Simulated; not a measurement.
**AgF: the cell at several levels of theory**

One table from this session's results is given with a row withheld; the runs are named, their logs left out.

Code: an electronic-structure code. PAW datasets, plane waves, zero pressure. Computed, not measured; no magnetism was allowed, and the structure may never have been made.

## The cell

This is the cell as the run starts from it, not yet at rest; its lengths are not the crystal's.

It is cubic, Pm-3m (No. 221); conventional cell a = 2.395 Å, 6.87 Å³ an atom. Near Ag stand 8 F at 2.07 Å; near F stand 8 Ag at 2.07 Å.

Coordinates:

```
Ag F
1.0
     2.39498    0.00000    0.00000
     0.00000    2.39498    0.00000
     0.00000    0.00000    2.39498
Ag F
1 1
Direct
  0.00000 0.00000 0.00000
  0.50000 0.50000 0.50000
```

The first run:

File input.yaml:

```yaml
crystal:
  lattice:
    - [2.3949817072, 0.0, 0.0]
    - [0.0, 2.3949817072, 0.0]
    - [0.0, 0.0, 2.3949817072]
  atoms:
    - { symbol: Ag, position: [0.0, 0.0, 0.0] }
    - { symbol: F, position: [0.5, 0.5, 0.5] }
kpoints:
  mp_grid: { grid: [10, 10, 10] }
hamiltonian:
  xc: pbe
scf:
  occupations: { method: fermi_dirac, width: 0.02 }
relax:
  f_tol: 0.005
  cell: {}
```

Steps of the session up to this table: Relaxation with PBE; Relaxation with r2SCAN; PBEsol: cell and atoms; LDA: cell and atoms; Relaxing with HSE06.

One of the session's tables, all rows but one given; the rest of the session is left out.

| level | a (Å) | volume (Å³/atom) |
| --- | --- | --- |
| PBE | 3.035 | 13.981 |
| r2SCAN | 2.976 | 13.174 |
| PBEsol | ? | ? |
| LDA | 2.902 | 12.219 |
| HSE06 | 3.015 | 13.702 |

**Question.** Estimate the row for PBEsol.

The run gave: a (Å): 2.957; volume (Å³/atom): 12.930. In the column «a (Å)» it lies between LDA (2.902) and r2SCAN (2.976).

The first relaxation changed the volume by +103.6 % from the start. LDA gives the smallest cell and PBE the largest; they differ by 14.4 % in volume, a mean of 4.6 % in length. The meshes differ: PBE 10×10×10, r2SCAN 8×8×8, PBEsol 8×8×8, LDA 8×8×8, HSE06 6×6×6.

Wall-clock times with 2 atoms in the input: PBEsol relaxation, 17 s; LDA relaxation, 17 s; r2SCAN relaxation, 23 s; PBE relaxation, 44 s; HSE06 relaxation, 3.1 min. They ran on 2 threads (processor not recorded). This isn't a like-for-like benchmark. The program was a development build.
